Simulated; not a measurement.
# A plane-wave run on MnFe₃N

The input, for the program (plane waves, PAW):

```yaml
crystal:
  lattice:
    - [3.721261, 0.0, 0.0]
    - [0.0, 3.721261, 0.0]
    - [0.0, 0.0, 3.721261]
  atoms:
    - { symbol: Mn, position: [0.0, 0.0, 0.0], spin: 4.5, spin_axis: [0.0, 0.0, 1.0] }
    - { symbol: Fe, position: [0.0, 0.5, 0.5], spin: -4, spin_axis: [0.0, 0.0, 1.0] }
    - { symbol: Fe, position: [0.5, 0.0, 0.5], spin: 4, spin_axis: [0.0, 0.0, 1.0] }
    - { symbol: Fe, position: [0.5, 0.5, 0.0], spin: -4, spin_axis: [0.0, 0.0, 1.0] }
    - { symbol: "N", position: [0.5, 0.5, 0.5] }
kpoints:
  mp_grid: { grid: [6, 6, 6], shift: [0, 0, 0] }
  band_path:
    path:
      - [0.0, 0.0, 0.0]
      - [0.0, 0.5, 0.0]
      - [0.5, 0.5, 0.0]
      - [0.0, 0.0, 0.0]
      - [0.5, 0.5, 0.5]
      - [0.0, 0.5, 0.0]
      - [0.5, 0.5, 0.5]
      - [0.5, 0.5, 0.0]
    npoints: 8
magnetization:
  noncollinear: true
  spin_orbit: false
scf:
  occupations: { method: methfessel_paxton, width: 0.1335 }
  lower_state_search: "off"
  max_iter: 200
hamiltonian:
  pseudopotentials: { kind: paw }
  xc: pbe
  hubbard:
    projectors: all-electron-ortho-atomic
    sites:
      - { species: Fe, l: d, u_eff: 2.17 }
      - { species: Mn, l: d, u_eff: 5.96 }
basis:
  ecutwfc: 420
  fft_grid_basis: typed
output:
  forces: true
  stress: true
  eigenvalues: true
  bader: true
  populations: true
  elf: true
  write_potential: true
  volumetric_format: npy
  dos:
    e_range: [-12, 8]
    de: 0.05
    projected: { site_lists: { Fe: [Fe], Mn: [Mn], "N": ["N"] } }
    method: { smearing: { sigma: 0.1, scheme: gaussian } }
checkpoint:
  read: saved_state
```

The run starts from an earlier solution of this cell. Magnetic state (reached from a saved solution, and it need not be the lowest): Mn1 along (0.00, 0.00, 1.00), Fe2 along (0.00, 0.00, -1.00), Fe3 along (0.00, 0.00, 1.00), Fe4 along (0.00, 0.00, -1.00).

Excerpt of what it printed:

```
SCF iter   1: F=—  Δρ=2.40e-2  dr2=1.21e-2  dr2_m=6.82e-2  |M|=2.19e0 ∫|m|=1.11e1 μB
SCF iter   2: F=—  S|Δr|=    0.00e0  Δρ=1.69e-2  dr2=5.63e-3  dr2_m=3.38e-2  |M|=2.19e0 ∫|m|=1.11e1 μB
SCF iter   3: F=—  S|Δr|=    0.00e0  Δρ=1.21e-2  dr2=4.25e-3  dr2_m=1.74e-2  |M|=2.21e0 ∫|m|=1.11e1 μB
SCF iter   4: F=—  S|Δr|=    0.00e0  Δρ=8.72e-3  dr2=3.56e-4  dr2_m=8.99e-3  |M|=2.21e0 ∫|m|=1.11e1 μB
SCF iter   5: F=—  S|Δr|=    0.00e0  Δρ=6.33e-3  dr2=2.00e-4  dr2_m=4.73e-3  |M|=2.21e0 ∫|m|=1.11e1 μB
SCF iter   6: F=—  S|Δr|=    0.00e0  Δρ=4.68e-3  dr2=1.41e-4  dr2_m=2.59e-3  |M|=2.22e0 ∫|m|=1.11e1 μB
SCF iter   7: F=—  S|Δr|=    0.00e0  Δρ=3.52e-3  dr2=1.57e-5  dr2_m=1.47e-3  |M|=2.22e0 ∫|m|=1.11e1 μB
SCF iter   8: F=—  S|Δr|=    0.00e0  Δρ=2.78e-3  dr2=9.15e-6  dr2_m=9.11e-4  |M|=2.22e0 ∫|m|=1.11e1 μB
SCF iter   9: F=—  S|Δr|=    0.00e0  Δρ=2.27e-3  dr2=6.41e-6  dr2_m=6.10e-4  |M|=2.23e0 ∫|m|=1.11e1 μB
SCF iter  10: F=—  S|Δr|=    0.00e0  Δρ=1.94e-3  dr2=4.28e-6  dr2_m=4.44e-4  |M|=2.23e0 ∫|m|=1.11e1 μB
…
SCF iter  15: F=—  S|Δr|=    0.00e0  Δρ=1.27e-3  dr2=2.37e-7  dr2_m=1.92e-4  |M|=2.25e0 ∫|m|=1.11e1 μB
SCF iter  16: F=—  S|Δr|=    0.00e0  Δρ=1.23e-3  dr2=3.08e-6  dr2_m=1.77e-4  |M|=2.25e0 ∫|m|=1.11e1 μB
SCF iter  17: F=—  S|Δr|=    0.00e0  Δρ=1.03e-3  dr2=2.65e-5  dr2_m=1.26e-4  |M|=2.26e0 ∫|m|=1.11e1 μB
SCF iter  18: F=—  S|Δr|=    0.00e0  Δρ=9.08e-4  dr2=5.94e-5  dr2_m=9.74e-5  |M|=2.27e0 ∫|m|=1.12e1 μB
SCF iter  19: F=—  S|Δr|=    0.00e0  Δρ=5.30e-4  dr2=6.92e-6  dr2_m=3.32e-5  |M|=2.28e0 ∫|m|=1.12e1 μB
SCF iter  20: F=—  S|Δr|=    0.00e0  Δρ=1.77e-4  dr2=1.08e-5  dr2_m=4.41e-7  |M|=2.31e0 ∫|m|=1.12e1 μB
SCF iter  21: F=—  S|Δr|=    0.00e0  Δρ=8.03e-5  dr2=2.90e-6  dr2_m=1.27e-7  |M|=2.31e0 ∫|m|=1.12e1 μB
SCF iter  22: F=—  S|Δr|=    0.00e0  Δρ=7.14e-5  dr2=2.90e-6  dr2_m=6.01e-8  |M|=2.31e0 ∫|m|=1.12e1 μB
SCF iter  23: F=—  S|Δr|=    0.00e0  Δρ=4.08e-5  dr2=9.69e-7  dr2_m=1.56e-8  |M|=2.31e0 ∫|m|=1.12e1 μB
SCF iter  24: F=-17716.7898 eV  S|Δr|=    0.00e0  Δρ=1.11e-5  dr2=7.95e-8  dr2_m=5.64e-9  |M|=2.31e0 ∫|m|=1.12e1 μB
site 0: m = (+0.0000, +0.0000, +4.3378) μB, |m| = 4.3378 μB  (R = 1.09 Å)
  site 1: m = (+0.0000, +0.0000, -1.9185) μB, |m| = 1.9185 μB  (R = 0.77 Å)
  site 2: m = (+0.0000, +0.0000, +1.8071) μB, |m| = 1.8071 μB  (R = 0.77 Å)
  site 3: m = (+0.0000, +0.0000, -1.9185) μB, |m| = 1.9185 μB  (R = 0.77 Å)
  site 4: m = (+0.0000, +0.0000, +0.0421) μB, |m| = 0.0421 μB  (R = 0.77 Å)
Free energy (F): -17716.7898 eV
Harris-Foulkes:  -17716.7898 eV  (|F-HF|=6.50e-8)
Internal energy: -17716.7890 eV  (E = F + TS)
E sigma→0 (E₀):  -17716.7896 eV
Entropy (-TS):   -0.0008 eV (-0.158 meV/atom)
Fermi energy:    18.7797 eV
--- Stress (GPa, compression-positive) ---
       29.9553       0.0000       0.0000
        0.0000      32.9203       0.0000
        0.0000       0.0000      29.9557
  P = ⅓ Tr σ = 30.9437 GPa (309.437 kbar)
--- Löwdin populations: 5 sites ---
  site symbol       q [e]
     0     Mn     14.2680
     1     Fe     15.7032
     2     Fe     15.7474
     3     Fe     15.7033
     4      N      5.7123
  spilling = 0.0127 (of n_electrons = 68.0000)
--- Bader charges: 5 sites ---
  site symbol  charge [e]  shift [e]  m_x [muB]  m_y [muB]  m_z [muB]
     0     Mn      0.6204     0.0001     0.0000     0.0000     4.5056
     1     Fe      0.2835     0.0026     0.0000     0.0000    -2.1599
     2     Fe      0.2616     0.0027     0.0000     0.0000     2.0852
     3     Fe      0.2835     0.0026     0.0000     0.0000    -2.1599
     4      N     -1.4490     0.0078     0.0000     0.0000     0.0351
```

Origin: a known structure type with other elements, at an estimated volume, so it need not be a known compound. Caveats: atoms or cell far from equilibrium.

Time and hardware: the run behind this (5 atoms in its input) needed 3 min on 2 threads (processor not recorded). The program was a development build.
